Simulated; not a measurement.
# CdF (P1): convergence with smearing width

Aim: find how far smearing width must go before the results for CdF settle, at PBE. This setting moves, with any that are tied to it; all else stays.

Program: an electronic-structure code. These are calculated values, not measurements. Logs are shortened: lines on timing, memory, paths and dates and some standing lists are left out, and cuts for length are marked.

### Step 1. The cell of the first run

The typed cell holds 2 atoms: a = 3.580 Å, b = 3.580 Å, c = 3.580 Å, α = 60.00°, β = 60.00°, γ = 60.00°.

The cell was built by a generator and needn't be a form met in nature.

The cell isn't the ideal one: atoms moved at random, drawn with an rms of 0.05 Å.

### Step 2. With smearing width 0.3 eV

input.yaml

```yaml
crystal:
  lattice:
    - [0.0, 2.53120124, 2.53120124]
    - [2.53120124, 0.0, 2.53120124]
    - [2.53120124, 2.53120124, 0.0]
  atoms:
    - { symbol: Cd, position: [0.000272, 0.001081, 0.000943] }
    - { symbol: F, position: [0.490851, 0.49756, 0.51831] }
hamiltonian:
  xc: pbe
  pseudopotentials: { kind: paw }
kpoints:
  mp_grid: { grid: [7, 7, 7] }
scf:
  occupations: { method: fermi_dirac, width: 0.3 }
output:
  forces: true
  stress: true
  eigenvalues: true
```

Potentials or basis: built-in PAW.

The run is started by

```
> dft run input.yaml --threads 2 --pin off --max-ram 5632MiB --backend cpu --events-out ev --progress --plain --runs-dir out
```

What it wrote:

```text
Warning: RAYON_NUM_THREADS=2 ignored (pool sized by the plan → 2); use --threads N
band count auto-derived: 19 (N_el = 27.0; filled up to band 14; 18 by the electrons, moments and atoms)
Engine: dft, aarch64-unknown-linux-gnu
Pseudopotentials: kind: paw
Pseudopotential: Cd, paw, valence charge 20, recommended cutoff 420 eV (normal), Cd.paw
Pseudopotential: F, paw, valence charge 7, recommended cutoff 420 eV (normal), F.paw
Functional definition: PBE
  parameter kappa = 0.804
  parameter beta = 0.06672455060314922
  exchange = pbe_x(kappa = kappa, mu = beta*pi^2/3)
  correlation = pbe_c(beta = beta)
Crystal: 2 atoms, lattice volume = 32.435 Å³
Basis set: ecut = 420 eV, 609 PW (Γ), exchange–correlation on 48×48×48 points (8 copies of the dense FFT grid, shifted against one another)
Bands: 19, of which v1, the nominal top of the filled ones, is band 14 counted from 1 (13 counted from 0)
Symmetry: 1 space group operations
Space group: P1 (ITA 1), of the structure as read, at distance tolerance 3.2e-5 Å
k-points: 172 of 343 (time reversal used)
Non-local potential: Cd, projectors of the file, l = 0: 3, l = 1: 2, l = 2: 2, l = 3: 1
Non-local potential: F, projectors of the file, l = 0: 2, l = 1: 2, l = 2: 1
PAW form: soft (Blöchl's): semilocal exchange-correlation on the pseudo side does not see the compensation charge
PAW one-centre angular grid: Cd, 590 points (default); XC on 64 Gauss nodes
PAW one-centre angular grid: F, 110 points (default); XC on 64 Gauss nodes
Initial density: superposition of atomic densities (neutral atoms: chi_scale 0, normalization atom), corrected by the library's trained network
Initial wavefunctions: pseudopotential atomic-orbital guess
Functional: x = pbe(κ = 0.804, μ = 0.2195149727645171), c = pbe(β = 0.06672455060314922)
SCF iter   1: F=—  HF=-9062.601310 eV  |F-HF|=—  |Δ(HF+E_count)|=         —  Δρ=1.63e-3  dr2=4.13e-4  ethr=1.77e-3  ⟨swp⟩=4.9  Hψ=13402  notcnv=0
preconditioner: auto → Kerker (q_TF=auto, 2.646 Å⁻¹)  [metal: Δε(μ)=0.518 eV  Ē_g=17.753 eV  σ=0.300 eV  W_gap=0.38  n_scr=14 (ndim 8)  ℏωp=28.4 eV  f_vac=0.002  D(μ)=0.53/eV (n_scr^D=0)]
SCF iter   2: F=—  HF=-9062.601837 eV  |F-HF|=—  |Δ(HF+E_count)|=   5.27e-4  Δρ=7.89e-4  dr2=9.78e-5  ethr=1.53e-6  ⟨swp⟩=2.1  Hψ=6192  notcnv=0
SCF iter   3: F=—  HF=-9062.601993 eV  |F-HF|=—  |Δ(HF+E_count)|=   1.56e-4  Δρ=2.72e-4  dr2=1.46e-5  ethr=3.62e-7  ⟨swp⟩=2.2  Hψ=4542  notcnv=0
SCF iter   4: F=—  HF=-9062.602006 eV  |F-HF|=—  |Δ(HF+E_count)|=   1.29e-5  Δρ=9.61e-5  dr2=2.49e-6  ethr=5.41e-8  ⟨swp⟩=2.1  Hψ=4914  notcnv=0
SCF iter   5: F=—  HF=-9062.602006 eV  |F-HF|=—  |Δ(HF+E_count)|=   2.99e-7  Δρ=3.09e-5  dr2=1.97e-7  ethr=9.24e-9  ⟨swp⟩=2.0  Hψ=4641  notcnv=0
SCF iter   6: F=-9062.602006 eV  HF=-9062.602006 eV  |F-HF|=1.10e-9  |Δ(HF+E_count)|=   5.47e-8  Δρ=5.00e-6  dr2=3.62e-9  ethr=3.70e-10  ⟨swp⟩=4.8  Hψ=11456  notcnv=0
SCF 1 converged in 6 iterations: F = -9062.602006 eV  dr2 = 3.62e-9
SCF converged after 6 iterations
Free energy (F): -9062.602006 eV
Harris-Foulkes:  -9062.602006 eV  (|F-HF|=1.10e-9)
Internal energy: -9062.440621 eV  (E = F + TS)
E sigma→0 (E₀):  -9062.521313 eV
Entropy (-TS):   -0.161385 eV (-80.693 meV/atom)
Fermi energy:    11.397041 eV
--- Per-component energies (eV) ---
  E_band       = -460.116913
  E_kinetic    = 711.865240
  E_local      = -3611.308739  (includes V_loc(G=0)·N_el)
  E_nonlocal   = 107.474752
  E_hartree    = 1631.689071
  E_xc         = -255.896157
  E_vxc        = -323.010018  (∫ρ·V_xc dr)
  E_paw        = -4284.889935  (= ΣΔE_a)
  E_vpaw       = -608.517923  (= ΣTr[D̂ρ^β])
  E_aug_tail   = 0.002032  (compensation charges beyond the density's cutoff)
  E_ewald      = -3361.376884
  E_smearing   = -0.161385  (= −TS)
  E_closure    = 0.000000  (closes the sum)
  Σ components = -9062.602006   (vs F -9062.602006, Δ=0.00e0)
--- Forces (eV/Å), atoms counted from 1 ---
  atom   1  Cd     0.02365096     0.01335909    -0.02204102
  atom   2  F     -0.02362676    -0.01334511     0.02201846
  max |Σ_I F_I| component: 2.42e-5 eV/Å
--- Stress (GPa, compression-positive) ---
        4.952627      -0.005975       0.009773
       -0.005975       4.905756       0.005579
        0.009773       0.005579       4.943783
  P = ⅓ Tr σ = 4.9341 GPa (49.341 kbar)
--- Band table (eV; the first three rows and the last of 172) ---
  k-point 0: bands = ["-91.6034", "-52.6791", "-52.6788", "-52.6786", "-13.2043", "2.3225", "2.3241", "2.3250", "2.5066", "2.5089", "5.5730", "5.5736", "5.5741", "6.6785", "22.7436", "23.5917", "23.6194", "23.6388", "24.3534"]
  k-point 1: bands = ["-91.6034", "-52.6801", "-52.6790", "-52.6787", "-13.1773", "2.2723", "2.3170", "2.3173", "2.4425", "2.4446", "4.9249", "5.7292", "5.7295", "7.7102", "19.9257", "22.1913", "22.1958", "23.1377", "25.4249"]
  k-point 2: bands = ["-91.6033", "-52.6823", "-52.6793", "-52.6791", "-13.1159", "2.0784", "2.1069", "2.1091", "2.5278", "2.5283", "4.4507", "6.0509", "6.0514", "9.3679", "16.4750", "20.5967", "20.5992", "23.4432", "26.4619"]
  k-point 171: bands = ["-91.6031", "-52.6837", "-52.6804", "-52.6799", "-13.0574", "1.9125", "1.9843", "2.0375", "2.6152", "2.6267", "4.4222", "5.8991", "6.2406", "12.3430", "13.0509", "17.9827", "19.5248", "24.8464", "26.0996"]
```

It took 2.7 s on 2 threads of Arm Neoverse V2, shared host; peak memory 0.37 GiB.

Results:

| Property | Result |
| --- | --- |
| Free energy | -9062.6020 eV |
| Pressure | 4.9 GPa |
| Largest force | 0.035 eV/Å |
| Band gap on the k mesh | none (metal or under the smearing width) |

### Step 3. With smearing width 0.2 eV

input.yaml, as its differences from that of step 2:

```diff
@@ -14,3 +14,3 @@
 scf:
-  occupations: { method: fermi_dirac, width: 0.3 }
+  occupations: { method: fermi_dirac, width: 0.2 }
 output:
```

Potentials or basis: built-in PAW.

The run is started by

```
> dft run input.yaml --threads 2 --pin off --max-ram 5632MiB --backend cpu --events-out ev --progress --plain --runs-dir out
```

Wall time 2.7 s (2 threads of Arm Neoverse V2, shared host); peak memory 0.37 GiB.

Results:

- Free energy: -9062.5587 eV
- Pressure: 4.6 GPa
- Largest force: 0.034 eV/Å
- Band gap on the k mesh: none (metal or under the smearing width)

### Step 4. With smearing width 0.15 eV

input.yaml, as its differences from that of step 3:

```diff
@@ -14,3 +14,3 @@
 scf:
-  occupations: { method: fermi_dirac, width: 0.2 }
+  occupations: { method: fermi_dirac, width: 0.15 }
 output:
```

The run is started by

```
> dft run input.yaml --threads 2 --pin off --max-ram 5632MiB --backend cpu --events-out ev --progress --plain --runs-dir out
```

It took 2.6 s on 2 threads of Arm Neoverse V2, shared host; peak memory 0.37 GiB.

Results:

* Free energy: -9062.5458 eV
* Pressure: 4.4 GPa
* Largest force: 0.034 eV/Å
* Band gap on the k mesh: none (metal or under the smearing width)

### Step 5. With smearing width 0.1 eV

input.yaml, as its differences from that of step 4:

```diff
@@ -14,3 +14,3 @@
 scf:
-  occupations: { method: fermi_dirac, width: 0.15 }
+  occupations: { method: fermi_dirac, width: 0.1 }
 output:
```

The run is started by

```
> dft run input.yaml --threads 2 --pin off --max-ram 5632MiB --backend cpu --events-out ev --progress --plain --runs-dir out
```

Run time: 2.6 s. Hardware: 2 threads of Arm Neoverse V2, shared host; peak memory 0.37 GiB.

What came out:

```yaml
Free_energy: -9062.5389 eV
Pressure: 4.3 GPa
Largest_force: 0.033 eV/Å
Band_gap_on_the_k_mesh: none (metal or under the smearing width)
```

### Step 6. With smearing width 0.05 eV

input.yaml, as its differences from that of step 5:

```diff
@@ -14,3 +14,3 @@
 scf:
-  occupations: { method: fermi_dirac, width: 0.1 }
+  occupations: { method: fermi_dirac, width: 0.05 }
 output:
```

Potentials or basis: built-in PAW.

The run is started by

```
> dft run input.yaml --threads 2 --pin off --max-ram 5632MiB --backend cpu --events-out ev --progress --plain --runs-dir out
```

It took 2.6 s on 2 threads of Arm Neoverse V2, shared host; peak memory 0.37 GiB.

The run converged. Its results:

| Item | Value |
| --- | --- |
| Free energy | -9062.5357 eV |
| Pressure | 4.3 GPa |
| Largest force | 0.033 eV/Å |
| Band gap on the k mesh | none (metal or under the smearing width) |

### Step 7. With smearing width 0.025 eV

input.yaml, as its differences from that of step 6:

```diff
@@ -14,3 +14,3 @@
 scf:
-  occupations: { method: fermi_dirac, width: 0.05 }
+  occupations: { method: fermi_dirac, width: 0.025 }
 output:
```

The run is started by

```
> dft run input.yaml --threads 2 --pin off --max-ram 5632MiB --backend cpu --events-out ev --progress --plain --runs-dir out
```

It took 2.7 s on 2 threads of Arm Neoverse V2, shared host; peak memory 0.37 GiB.

The run converged. Its results:

```
Free energy            : -9062.5346 eV
Pressure               : 4.3 GPa
Largest force          : 0.033 eV/Å
Band gap on the k mesh : none (metal or under the smearing width)
```

### Step 8. With smearing width 0.01 eV

input.yaml, as its differences from that of step 7:

```diff
@@ -14,3 +14,3 @@
 scf:
-  occupations: { method: fermi_dirac, width: 0.025 }
+  occupations: { method: fermi_dirac, width: 0.01 }
 output:
```

The run is started by

```
> dft run input.yaml --threads 2 --pin off --max-ram 5632MiB --backend cpu --events-out ev --progress --plain --runs-dir out
```

Wall time 2.7 s (2 threads of Arm Neoverse V2, shared host); peak memory 0.37 GiB.

It converged, with:

```
Free energy            : -9062.5340 eV
Pressure               : 4.2 GPa
Largest force          : 0.033 eV/Å
Band gap on the k mesh : none (metal or under the smearing width)
```

### Step 9. With smearing width 0.005 eV

input.yaml, as its differences from that of step 8:

```diff
@@ -14,3 +14,3 @@
 scf:
-  occupations: { method: fermi_dirac, width: 0.01 }
+  occupations: { method: fermi_dirac, width: 0.005 }
 output:
```

Potentials or basis: built-in PAW.

The run is started by

```
> dft run input.yaml --threads 2 --pin off --max-ram 5632MiB --backend cpu --events-out ev --progress --plain --runs-dir out
```

Wall time 2.7 s (2 threads of Arm Neoverse V2, shared host); peak memory 0.37 GiB.

It converged, with:

```
Free energy            : -9062.5339 eV
Pressure               : 4.2 GPa
Largest force          : 0.033 eV/Å
Band gap on the k mesh : none (metal or under the smearing width)
```

### Step 10. The series at a glance

```csv
smearing width,"energy less the tightest run, at zero smearing (meV/atom)",pressure (GPa),largest force (eV/Å),SCF cycles,CPU time (s),peak memory (GiB)
0.3 eV,6.26,4.93,0.035,6,5.2,0.37
0.2 eV,3.55,4.59,0.034,6,5.2,0.37
0.15 eV,1.38,4.44,0.034,6,5,0.37
0.1 eV,-0.30,4.33,0.033,6,5,0.37
0.05 eV,-0.34,4.30,0.033,6,5,0.37
0.025 eV,-0.12,4.27,0.033,6,5.2,0.37
0.01 eV,-0.02,4.23,0.033,6,5.2,0.37
0.005 eV,0.00,4.22,0.033,6,5.3,0.37
```

Against the tightest run, the energy stays within 1 meV/atom from 0.1 eV on; the pressure stays within 0.1 GPa from 0.05 eV on; the largest force stays within 0.005 eV/Å from 0.3 eV on. Narrower smearing needs a denser k mesh, so at a fixed mesh the narrowest width isn't the most accurate. The tightest run that finished is the yardstick and may itself not be fully converged.

Caveats: an odd number of electrons without spin polarisation forces a metal; a magnetic or distorted state may lie lower.
